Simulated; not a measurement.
Method: DFT PBE, scalar-relativistic, plane waves, PAW. Settings: cutoff 420 eV, Γ-centred meshes spaced at most about 0.3 Å⁻¹, and about 0.25 Å⁻¹ or finer for metals (2π included), Gaussian smearing. No spin polarisation.

These are static total energies at zero pressure.

Question: Which of these relaxed structures of LiSi2N2 is the lowest in energy?
A.

```
Li Si N
1.0
     2.89485    0.00000    0.00000
    -1.44742    2.50701    0.00000
     0.00000    0.00000    9.45939
Li Si N
1 2 2
Direct
  0.00000 0.00000 0.00000
  0.33333 0.66667 0.24519
  0.66667 0.33333 0.75481
  0.33333 0.66667 0.69040
  0.66667 0.33333 0.30960
```

B.

```
Li Si N
1.0
     4.93299    0.00000    0.00000
     0.00000    2.88680    0.00000
    -0.20980    0.00000    8.53387
Li Si N
2 4 4
Direct
  0.46713 0.50000 0.02631
  0.01530 0.00000 0.00520
  0.82060 0.50000 0.27810
  0.32178 0.00000 0.27415
  0.67537 0.00000 0.59949
  0.18235 0.50000 0.74839
  0.84548 0.50000 0.65562
  0.35442 0.00000 0.67652
  0.65932 0.00000 0.38292
  0.15824 0.50000 0.35330
```

Answer: B. The other, A, lies 241 meV/atom higher. Forms: B Pm; A P-3m1. Origin: A, invented; B, invented, then shaken at random and relaxed again. Shaken at random and relaxed again, A falls into B, 241 meV/atom lower, so it is a saddle point or a shallow minimum.

Weakly bound directions are ill-defined at this level, which has no dispersion term (P-3m1), and this can change margins and order among such cells. In P-3m1 an odd number of electrons in the primitive cell allows no gap without spin; a larger cell or a magnetic state could open one. Cells without such a test can be saddle points. Some types were kept out of the candidates beforehand, so the set may lack a known form.
